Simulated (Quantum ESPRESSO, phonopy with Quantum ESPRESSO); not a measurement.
**Grüneisen parameters and expansion of HfO2 (Fm-3m)**

Wanted: mode Grüneisen parameters of HfO2 and a free-energy fit over volumes.

Method: DFT PBEsol, scalar-relativistic, plane waves, GBRV ultrasoft pseudopotentials, in Quantum ESPRESSO 7.5.

Most raw output is cut from this account.

## (1) The starting structure

Symmetry: Fm-3m, No. 225, cubic system. Conventional cell: a = 5.115 Å, b = 5.115 Å, c = 5.115 Å, α = 90.00°, β = 90.00°, γ = 90.00°. Nearest to Hf lie 8 O at 2.21 Å. O has 4 Hf at 2.21 Å nearest. Farther neighbours and most contacts between anions are not listed.

Coordinates:

```cif
data_structure
_symmetry_space_group_name_H-M 'Fm-3m'
_symmetry_Int_Tables_number 225
_cell_length_a 5.1150
_cell_length_b 5.1150
_cell_length_c 5.1150
_cell_angle_alpha 90.000
_cell_angle_beta 90.000
_cell_angle_gamma 90.000
_cell_volume 133.82
loop_
_atom_site_label
_atom_site_type_symbol
_atom_site_symmetry_multiplicity
_atom_site_Wyckoff_symbol
_atom_site_fract_x
_atom_site_fract_y
_atom_site_fract_z
_atom_site_occupancy
Hf1 Hf 4 a 0.00000 0.00000 0.00000 1
O1 O 8 c 0.25000 0.75000 0.75000 1
```

## (2) A first coarse run

Before spending time, one coarse run tells the gap and the pressure of the starting cell.

File probe.in:

```
&control
   calculation = 'scf'
   prefix = 'x'
   outdir = './tmp'
   pseudo_dir = './pseudo'
   tprnfor = .true.
   tstress = .true.
   verbosity = 'high'
/
&system
   ibrav = 0
   nat = 3
   ntyp = 2
   ecutwfc = 45.0
   ecutrho = 270.0
   occupations = 'smearing'
   smearing = 'gaussian'
   degauss = 0.01
/
&electrons
   conv_thr = 1.0d-07
   mixing_beta = 0.7
   electron_maxstep = 100
/
ATOMIC_SPECIES
 Hf    178.4900  Hf.upf
 O      15.9990  O.upf
CELL_PARAMETERS angstrom
     0.000000000    2.557500000    2.557500000
     2.557500000    0.000000000    2.557500000
     2.557500000    2.557500000    0.000000000
ATOMIC_POSITIONS crystal
 Hf     0.000000000   0.000000000   0.000000000
 O      0.250000000   0.250000000   0.250000000
 O      0.750000000   0.750000000   0.750000000
K_POINTS automatic
 6 6 6 0 0 0
```

Command:

```console
$ OMP_NUM_THREADS=1 mpirun -n 4 pw.x -nk 4 -in probe.in > probe.out
```

It took 3.4 s on 4 MPI ranks of Arm Neoverse V1, shared host; 13 s of CPU time.

A gap read on the k-mesh alone can miss the band edges.

Numbers from this step:

| Quantity | Value |
| --- | --- |
| volume per atom | 11.15 Å³ |
| pressure | -12.33 GPa |
| gap on the k-mesh | 3.643 eV |

The start is under -12 GPa at this level and looks like an insulator or semiconductor on this mesh.

## (3) Finding the static equilibrium

The vibrations must be taken about the equilibrium of this functional, not about the starting cell, so the structure is relaxed.

File relax.in:

```
&control
   calculation = 'vc-relax'
   prefix = 'x'
   outdir = './tmp'
   pseudo_dir = './pseudo'
   tprnfor = .true.
   tstress = .true.
   forc_conv_thr = 2.0d-05
   etot_conv_thr = 1.0d-07
   nstep = 40
/
&system
   ibrav = 0
   nat = 3
   ntyp = 2
   ecutwfc = 45.0
   ecutrho = 270.0
   occupations = 'fixed'
   nbnd = 14
/
&electrons
   conv_thr = 1.0d-11
   mixing_beta = 0.7
   electron_maxstep = 100
/
&ions
/
&cell
   press_conv_thr = 0.1
/
ATOMIC_SPECIES
 Hf    178.4900  Hf.upf
 O      15.9990  O.upf
CELL_PARAMETERS angstrom
     0.000000000    2.557500000    2.557500000
     2.557500000    0.000000000    2.557500000
     2.557500000    2.557500000    0.000000000
ATOMIC_POSITIONS crystal
 Hf     0.000000000   0.000000000   0.000000000
 O      0.250000000   0.250000000   0.250000000
 O      0.750000000   0.750000000   0.750000000
K_POINTS automatic
 8 8 8 0 0 0
```

Command:

```console
$ OMP_NUM_THREADS=1 mpirun -n 4 pw.x -nk 4 -in relax.in > relax.out
```

Run time: 29 s. Hardware: 4 MPI ranks; 1.9 min of CPU time.

Step by step:

```
step  energy less that of the first step (eV)  largest force (eV/Å)  volume (Å³)
   1                                   0.0000                0.0000        33.46
   2                                  -0.0625                0.0000        31.39
   3                                  -0.0669                0.0000        31.83
   4                                  -0.0669                0.0000        31.80
   5                                  -0.0669                0.0000        31.80
   6                                  -0.0634                0.0000        31.80
```

```
conventional cell, symmetrised  before  after  change
                         a (Å)   5.115  5.029  -1.7 %
                         b (Å)   5.115  5.029  -1.7 %
                         c (Å)   5.115  5.029  -1.7 %
              volume (Å³/atom)   11.15  10.60  -5.0 %
```

The relaxed structure:

```xyz
3
Lattice="0.0000 2.5145 2.5145 2.5145 0.0000 2.5145 2.5145 2.5145 0.0000" Properties=species:S:1:pos:R:3 pbc="T T T"
Hf    0.0000    0.0000    0.0000
O     1.2572    1.2572    1.2572
O     3.7717    3.7717    3.7717
```

This step gave:

```yaml
volume_per_atom: 10.60 Å³
pressure: 0.02700 GPa
gap_on_the_k_mesh: 3.774 eV
```

After the last step pw.x solved the final cell once more on a basis chosen for it, which moves the energy without moving the atoms.

## (4) Self-consistent run

A tight ground state at this cell gives the energy of this member; its pressure is the stress at this cutoff, which can carry an offset from the finite basis.

File scf.in:

```
&control
   calculation = 'scf'
   prefix = 'x'
   outdir = './tmp'
   pseudo_dir = './pseudo'
   tprnfor = .true.
   tstress = .true.
/
&system
   ibrav = 0
   nat = 3
   ntyp = 2
   ecutwfc = 45.0
   ecutrho = 270.0
   occupations = 'fixed'
   nbnd = 14
/
&electrons
   conv_thr = 1.0d-12
   mixing_beta = 0.7
   electron_maxstep = 100
/
ATOMIC_SPECIES
 Hf    178.4900  Hf.upf
 O      15.9990  O.upf
CELL_PARAMETERS angstrom
     0.000000000    2.514478716    2.514478716
     2.514478716    0.000000000    2.514478716
     2.514478716    2.514478716    0.000000000
ATOMIC_POSITIONS crystal
 Hf     0.000000000   0.000000000   0.000000000
 O      0.250000000   0.250000000   0.250000000
 O      0.750000000   0.750000000   0.750000000
K_POINTS automatic
 8 8 8 0 0 0
```

Command:

```console
$ OMP_NUM_THREADS=1 mpirun -n 4 pw.x -nk 4 -in scf.in > scf.out
```

It took 6.6 s on 4 MPI ranks.

On a basis chosen for the relaxed cell the pressure is 0.027 GPa, small enough for phonons.

## (5) Zone-centre response

In a polar crystal the Born charges and ε∞ give the long-range dipole term that a finite supercell misses. They are those of this k-mesh and were not tested on a denser one; where the gap is small they converge slowly, and the LO modes with them.

File ph.in:

```
phonons
&inputph
   prefix = 'x'
   outdir = './tmp'
   fildyn = 'x.dyn'
   tr2_ph = 1.0d-18
   epsil = .true.
/
0.000000000 0.000000000 0.000000000
```

scf.in is that of step 4.

Command:

```console
$ OMP_NUM_THREADS=1 mpirun -n 4 ph.x -nk 4 -in ph.in > ph.out
```

The job ended after 1.8 min (4 MPI ranks; 7.3 min of CPU time).

ε∞:

```
5.26 0.00 0.00
0.00 5.26 0.00
0.00 0.00 5.26
```

Born charge (rows field, columns displacement), before the sum rule (e), principal values of the symmetric part by kind of site:

```
atom  atoms with these values    low  middle   high   mean
 Hf1                        1   5.52    5.52   5.52   5.52
  O2                        2  -2.76   -2.76  -2.76  -2.76
```

In full for O2:

```
-2.76  0.00  0.00
 0.00 -2.76  0.00
 0.00  0.00 -2.76
```

The Born charges sum to zero within 9.3e-4 e; the rest is removed before use. Acoustic frequencies in this log differ from zero by the error of the sum rule, which ph.x does not impose. This version of ph.x has a suspected fault in its gradient-corrected response, so the tensors carry some doubt.

## (6) Forces on a displaced cell

One atom (for the harmonic constants) or a pair of atoms (for the cubic ones) is moved by a few hundredths of an ångström; the forces on all atoms give a column of force constants. The threshold is tight because the forces are small.

System of this step: HfO2. The structure is orthorhombic, space group Imm2 (No. 44). The conventional cell has a = 7.112 Å, b = 10.058 Å, c = 7.112 Å, α = 90.00°, β = 90.00°, γ = 90.00°. Nearest to Hf lie 8 O at 2.16 to 2.19 Å. Nearest to Hf lie 8 O at 2.18 Å. Hf has 8 O at 2.18 Å nearest. O has 4 Hf at 2.16 to 2.18 Å nearest. Farther neighbours and most contacts between anions are not listed.

File disp-00001.in:

```
&control
   calculation = 'scf'
   prefix = 'x'
   outdir = './tmp'
   pseudo_dir = './pseudo'
   tprnfor = .true.
   disk_io = 'none'
/
&system
   ibrav = 0
   nat = 24
   ntyp = 2
   ecutwfc = 45.0
   ecutrho = 270.0
   occupations = 'fixed'
   nbnd = 98
/
&electrons
   conv_thr = 1.0d-11
   mixing_beta = 0.7
   electron_maxstep = 100
/
ATOMIC_SPECIES
 Hf    178.4900  Hf.upf
 O      15.9990  O.upf
CELL_PARAMETERS angstrom
     0.000000000    5.028957432    5.028957432
     5.028957432    0.000000000    5.028957432
     5.028957432    5.028957432    0.000000000
ATOMIC_POSITIONS crystal
 Hf     0.002812141   0.000000000   0.000000000
 Hf     0.500000000   0.000000000   0.000000000
 Hf     0.000000000   0.500000000   0.000000000
 Hf     0.500000000   0.500000000   0.000000000
 Hf     0.000000000   0.000000000   0.500000000
 Hf     0.500000000   0.000000000   0.500000000
 Hf     0.000000000   0.500000000   0.500000000
 Hf     0.500000000   0.500000000   0.500000000
 O      0.125000000   0.125000000   0.125000000
 O      0.625000000   0.125000000   0.125000000
 O      0.125000000   0.625000000   0.125000000
 O      0.625000000   0.625000000   0.125000000
 O      0.125000000   0.125000000   0.625000000
 O      0.625000000   0.125000000   0.625000000
 O      0.125000000   0.625000000   0.625000000
 O      0.625000000   0.625000000   0.625000000
 O      0.375000000   0.375000000   0.375000000
 O      0.875000000   0.375000000   0.375000000
 O      0.375000000   0.875000000   0.375000000
 O      0.875000000   0.875000000   0.375000000
 O      0.375000000   0.375000000   0.875000000
 O      0.875000000   0.375000000   0.875000000
 O      0.375000000   0.875000000   0.875000000
 O      0.875000000   0.875000000   0.875000000
K_POINTS automatic
 3 3 3 0 0 0
```

Command:

```console
$ OMP_NUM_THREADS=1 mpirun -n 2 pw.x -nk 2 -in disp-00001.in > disp-00001.out
```

Elapsed: 4.9 min, on 2 MPI ranks.

Numbers from this step:

```yaml
gap_on_the_k_mesh: 3.773 eV
```

Force by atom:

```
atom  x (eV/Å)  y (eV/Å)  z (eV/Å)   size
 Hf1     0.000    -0.219    -0.219  0.310
 Hf2     0.000     0.130     0.130  0.183
 Hf3     0.063    -0.064     0.066  0.112
 Hf4    -0.063     0.066    -0.064  0.112
 Hf5     0.063     0.066    -0.064  0.112
 Hf6    -0.063    -0.064     0.066  0.112
 Hf7     0.000     0.003     0.003  0.005
 Hf8     0.000    -0.006    -0.006  0.008
  O9    -0.007     0.015     0.015  0.023
 O10     0.012     0.010     0.010  0.018
 O11     0.000     0.022     0.022  0.031
 O12     0.000    -0.014    -0.014  0.020
 O13     0.000     0.022     0.022  0.031
 O14     0.000    -0.014    -0.014  0.020
 O15    -0.015     0.002     0.002  0.016
 O16     0.016     0.001     0.001  0.016
 O17     0.015     0.002     0.002  0.016
 O18    -0.016     0.001     0.001  0.016
 O19     0.000    -0.014    -0.014  0.020
 O20     0.000     0.022     0.022  0.031
 O21     0.000    -0.014    -0.014  0.020
 O22     0.000     0.022     0.022  0.031
 O23     0.007     0.015     0.015  0.023
 O24    -0.012     0.010     0.010  0.018
```

At this level the gap is 3.77 eV on the k-mesh of the self-consistent run, which can miss the band edges.

## (7) Forces on a displaced cell

disp-00002.in, as its differences from disp-00001.in of step 6:

```diff
@@ -30,3 +30,3 @@
 ATOMIC_POSITIONS crystal
- Hf     0.002812141   0.000000000   0.000000000
+ Hf     0.000000000   0.000000000   0.000000000
  Hf     0.500000000   0.000000000   0.000000000
@@ -38,3 +38,3 @@
  Hf     0.500000000   0.500000000   0.500000000
- O      0.125000000   0.125000000   0.125000000
+ O      0.127812141   0.125000000   0.125000000
  O      0.625000000   0.125000000   0.125000000
```

Command:

```console
$ OMP_NUM_THREADS=1 mpirun -n 2 pw.x -nk 2 -in disp-00002.in > disp-00002.out
```

The job ended after 5.7 min (2 MPI ranks; 11 min of CPU time).

## (8) Phonons, V/V0 1

This step: DFT PBEsol, scalar-relativistic, plane waves, GBRV ultrasoft pseudopotentials (phonopy with Quantum ESPRESSO 4.10.0 / 7.5).

Wall time 5.7 min (4 threads); 21 min of CPU time.

This step gave:

```yaml
point_group: m-3m
highest_frequency: 700 cm⁻¹
lowest_frequency_on_the_path: -212.8 cm⁻¹
```

Phonopy, LO-TO term from ph.x's tensors. Phonon branches along the path, in cm⁻¹:

```
    point  branch 1  branch 2  branch 3  branch 4  branch 5  branch 6  branch 7  branch 8  branch 9
        Γ         0         0         0       249       249       588       588       588       627
  halfway        76        76       194       293       293       400       586       586       666
        X      -213       101       101       258       314       314       570       570       700
  halfway      -179       102       117       247       323       327       566       574       692
        U        34       103       148       219       349       360       553       584       670
jump to K        34       103       148       219       349       360       553       584       670
  halfway        97        97       165       282       416       498       504       601       616
        Γ         0         0         0       249       249       588       588       588       627
  halfway        82        82       142       346       346       551       551       553       608
        L        92        92       196       413       413       510       523       523       596
  halfway       100       148       192       307       315       458       507       615       620
        W       104       186       188       188       188       476       476       640       640
  halfway      -142       103       131       238       286       374       547       592       683
        X      -213       101       101       258       314       314       570       570       700
```

The modes has structure finer than the step of the table below, so its rows give means over 25 cm⁻¹, whole bins alone (the curve runs from -217 to 730 cm⁻¹). Peaks (cm⁻¹: height): Hf 98.8: 0.0519, 194.2: 0.0210; O 307.4: 0.0154, 587.5: 0.0295.

Phonopy on the run's constants, 19x19x19 mesh, Gaussian sigma 6.8 cm⁻¹. Table of modes by wavenumber; means over each step; values in 1/cm⁻¹/cell:

```
wavenumber (cm⁻¹)       Hf        O
             -200        0   2.7e-4
             -175        0   4.2e-4
             -150        0   6.5e-4
             -125        0   4.8e-4
             -100        0   3.9e-4
              -75        0   4.2e-4
              -50        0   2.0e-4
              -25   3.8e-7   2.7e-4
                0   2.3e-5   2.6e-5
               25   3.4e-4   2.1e-4
               50  0.00204   7.3e-4
               75   0.0129   5.8e-4
              100   0.0397  0.00100
              125   0.0137  0.00112
              150   0.0110  0.00172
              175   0.0130  0.00219
              200   0.0158  0.00285
              225  0.00641  0.00298
              250  0.00243  0.00502
              275   3.8e-4  0.00969
              300   2.8e-4   0.0148
              325   1.9e-4   0.0132
              350   1.5e-4   0.0113
              375   1.1e-4   0.0106
              400   8.5e-5   0.0110
              425   6.6e-5  0.00927
              450   7.8e-5  0.00930
              475   4.8e-5  0.00656
              500   2.3e-5  0.00935
              525   1.8e-5   0.0134
              550   2.3e-5   0.0139
              575   4.3e-5   0.0220
              600   2.5e-4   0.0257
              625   5.8e-4   0.0187
              650   2.4e-4   0.0111
              675   8.4e-5  0.00681
              700   8.1e-6  0.00184
```

No LO-TO term. The modes at Γ (shares of kinetic energy by element, %):

```
mode  frequency (cm⁻¹)  symmetry  Hf %  O %
   1               0.0       T1u    85   15
   2               0.0       T1u    85   15
   3               0.0       T1u    85   15
   4             249.1       T1u    15   85
   5             249.1       T1u    15   85
   6             249.1       T1u    15   85
   7             588.2       T2g     0  100
   8             588.2       T2g     0  100
   9             588.2       T2g     0  100
```

Displacements in mode 6 (249.1 cm⁻¹), the largest set to 1:
```
Hf1  0.00  0.01 -0.18
O2   0.00 -0.08  1.00
O3   0.00 -0.08  1.00
```

Displacements in mode 8 (588.2 cm⁻¹), the largest set to 1:
```
Hf1  0.00  0.00  0.00
O2  -0.32  0.17  1.00
O3   0.32 -0.17 -1.00
```

The lowest frequency on the path is -213 cm⁻¹, so the cell is unstable here and gives no valid free energy.

The time given is that of the 2 pw.x runs on displaced cells behind this step.

## (9) Ground state at this cell, V/V0 1.015

This step: DFT PBEsol, scalar-relativistic, plane waves, GBRV ultrasoft pseudopotentials (Quantum ESPRESSO 7.5).

System of this step: HfO2. Symmetry: Fm-3m, No. 225, cubic system. Conventional cell: a = 5.054 Å, b = 5.054 Å, c = 5.054 Å, α = 90.00°, β = 90.00°, γ = 90.00°. Nearest to Hf lie 8 O at 2.19 Å. Nearest to O lie 4 Hf at 2.19 Å. Farther neighbours and most contacts between anions are not listed.

scf.in, as its differences from that of step 5:

```diff
@@ -26,5 +26,5 @@
 CELL_PARAMETERS angstrom
-     0.000000000    2.514478716    2.514478716
-     2.514478716    0.000000000    2.514478716
-     2.514478716    2.514478716    0.000000000
+     0.000000000    2.526988766    2.526988766
+     2.526988766    0.000000000    2.526988766
+     2.526988766    2.526988766    0.000000000
 ATOMIC_POSITIONS crystal
```

Command:

```console
$ OMP_NUM_THREADS=1 mpirun -n 4 pw.x -nk 4 -in scf.in > scf.out
```

It took 6.6 s on 4 MPI ranks.

At this level the gap is 3.74 eV on the k-mesh of the self-consistent run, which can miss the band edges.

## (10) Zone-centre response

ph.in is that of step 5.

scf.in is that of step 9.

Command:

```console
$ OMP_NUM_THREADS=1 mpirun -n 4 ph.x -nk 4 -in ph.in > ph.out
```

The job ended after 1.9 min (4 MPI ranks; 7.5 min of CPU time).

ε∞:

```
5.27 0.00 0.00
0.00 5.27 0.00
0.00 0.00 5.27
```

The Born charges sum to zero within 9.3e-4 e; the rest is removed before use. Acoustic frequencies in this log differ from zero by the error of the sum rule, which ph.x does not impose. This version of ph.x has a suspected fault in its gradient-corrected response, so the tensors carry some doubt.

## (11) A displaced supercell

System of this step: HfO2. Symmetry: Imm2, No. 44, orthorhombic system. Conventional cell: a = 7.147 Å, b = 10.108 Å, c = 7.147 Å, α = 90.00°, β = 90.00°, γ = 90.00°. Nearest to Hf lie 8 O at 2.17 to 2.20 Å. Hf has 8 O at 2.19 Å nearest. Nearest to Hf lie 8 O at 2.19 Å. Nearest to O lie 4 Hf at 2.17 to 2.19 Å. Farther neighbours and most contacts between anions are not listed.

disp-00001.in, as its differences from that of step 6:

```diff
@@ -26,7 +26,7 @@
 CELL_PARAMETERS angstrom
-     0.000000000    5.028957432    5.028957432
-     5.028957432    0.000000000    5.028957432
-     5.028957432    5.028957432    0.000000000
+     0.000000000    5.053977533    5.053977533
+     5.053977533    0.000000000    5.053977533
+     5.053977533    5.053977533    0.000000000
 ATOMIC_POSITIONS crystal
- Hf     0.002812141   0.000000000   0.000000000
+ Hf     0.002798219   0.000000000   0.000000000
  Hf     0.500000000   0.000000000   0.000000000
```

Command:

```console
$ OMP_NUM_THREADS=1 mpirun -n 2 pw.x -nk 2 -in disp-00001.in > disp-00001.out
```

Run time: 4.7 min. Hardware: 2 MPI ranks; 9.5 min of CPU time.

## (12) Lattice dynamics at this volume, V/V0 1.015

This step: DFT PBEsol, scalar-relativistic, plane waves, GBRV ultrasoft pseudopotentials (phonopy with Quantum ESPRESSO 4.10.0 / 7.5).

Elapsed: 5.8 min, on 4 threads; 21 min of CPU time.

Phonopy, LO-TO term from ph.x's tensors. The phonon branches at the labelled points (cm⁻¹):

```
    point  branch 1  branch 2  branch 3  branch 4  branch 5  branch 6  branch 7  branch 8  branch 9
        Γ         0         0         0       233       233       575       575       575       616
  halfway        71        71       190       279       279       387       573       573       654
        X      -223        95        95       254       300       300       558       558       687
  halfway      -192        96       111       242       309       314       554       562       679
        U       -67        98       142       213       336       348       540       572       657
jump to K       -66        98       142       213       336       348       540       572       657
  halfway        93        93       160       267       404       485       491       588       604
        Γ         0         0         0       233       233       575       575       575       616
  halfway        79        79       136       332       332       538       538       541       597
        L        88        88       188       400       400       500       510       510       584
  halfway        94       144       185       294       302       446       495       603       608
        W        97       167       170       183       183       464       464       627       628
  halfway      -158        96       125       232       271       361       535       580       670
        X      -223        95        95       254       300       300       558       558       687
```

The lowest frequency on the path is -223 cm⁻¹, so the cell is unstable here and gives no valid free energy. The highest zone-centre mode (no LO–TO term) moved by -2.3 % for a volume change of +1.5 %.

The time given is that of the 2 pw.x runs on displaced cells behind this step.

(Part 1 of 2 ends here.)

[Logs are printed without paths, hosts, clocks, repeated set-up lines and the standing remarks that a program may print on its own settings, such as how far it seeks lower states.]

[Hosts, paths, dates, database ids (printed as entryN), source tags and the programs' standing remarks are cut or masked in the printed files.]

[A step with changed settings may run another functional than the one named; its input shows which.]

[Of the runs on displaced cells, only some may be shown.]
